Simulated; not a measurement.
# ZrO2: the cell at several levels of theory

The task here is to estimate one member of a computed series from the others.

The runs shown are made with an electronic-structure code. PAW datasets, plane waves, zero pressure. Note: simulated data, non-magnetic, for a generated structure that need not be the stable one.

### The system as given

The sheet's in-plane cell has a = 3.017 Å, b = 3.017 Å (γ = 120.0°), and its outermost atoms lie 2.95 Å apart along the normal. Around Zr lie 6 O at 2.28 Å; around O lie 3 Zr at 2.28 Å.

Coordinates:

```cif
data_structure
_symmetry_space_group_name_H-M 'P 1'
_symmetry_Int_Tables_number 1
_cell_length_a 3.0169
_cell_length_b 3.0169
_cell_length_c 18.0000
_cell_angle_alpha 90.000
_cell_angle_beta 90.000
_cell_angle_gamma 120.000
_cell_volume 141.88
loop_
_atom_site_label
_atom_site_type_symbol
_atom_site_fract_x
_atom_site_fract_y
_atom_site_fract_z
_atom_site_occupancy
Zr1 Zr 0.33333 0.66667 0.50000 1
O1 O 0.66667 0.33333 0.58182 1
O2 O 0.66667 0.33333 0.41818 1
```
Two periodic directions, a and b.

The first run:

File input.yaml:

```yaml
crystal:
  lattice:
    - [3.01689389, 0.0, 0.0]
    - [-1.508446945, 2.6127067493, 0.0]
    - [0.0, 0.0, 18.0]
  atoms:
    - { symbol: Zr, position: [0.3333333333, 0.6666666667, 0.5] }
    - { symbol: O, position: [0.6666666667, 0.3333333333, 0.5818230189] }
    - { symbol: O, position: [0.6666666667, 0.3333333333, 0.4181769811] }
  periodic: [true, true, false]
kpoints:
  mp_grid: { grid: [12, 12, 1] }
hamiltonian:
  xc: pbe
scf:
  occupations: { method: fermi_dirac, width: 0.02 }
relax:
  f_tol: 0.005
  cell: {}
```

Steps of the session up to this table: PBE: cell and atoms; Relaxation with r2SCAN; Relaxation with PBEsol; Relaxation with LDA; Relaxation with HSE06.

One of the session's tables, all rows but one given; the rest of the session is left out.

It belongs to the step «The cells side by side». 

| level | a (Å) | area (Å²/atom) |
| --- | --- | --- |
| PBE | ? | ? |
| r2SCAN | 3.131 | 2.830 |
| PBEsol | 3.113 | 2.798 |
| LDA | 3.092 | 2.759 |
| HSE06 | 3.125 | 2.819 |

**Question.** Estimate the row for PBE.

**Answer.** a (Å): 3.144; area (Å²/atom): 2.854. In the column «a (Å)» it is the highest.

In words: From the start to the first minimum the area moved by +8.6 %. LDA gives the smallest cell and PBE the largest; they differ by 3.4 % in area, a mean of 1.7 % in length. The meshes differ: PBE 12×12×1, r2SCAN 12×12×1, PBEsol 12×12×1, LDA 12×12×1, HSE06 6×6×1.

Limits of these values: Warnings in the runs' records: band table not solved further, slab cell height set, xc potential rough in thin density.

Wall times with 3 atoms in the input: PBE relaxation, 7.7 s; LDA relaxation, 9.3 s; r2SCAN relaxation, 12 s; PBEsol relaxation, 12 s; HSE06 relaxation, 75 s. They ran on one NVIDIA H100 GPU, with 2 threads of AMD EPYC 7R13 (Zen 3). The times give a sense of scale, and aren't a controlled comparison. The hosts were shared, so the times are rough. The program was a development build.
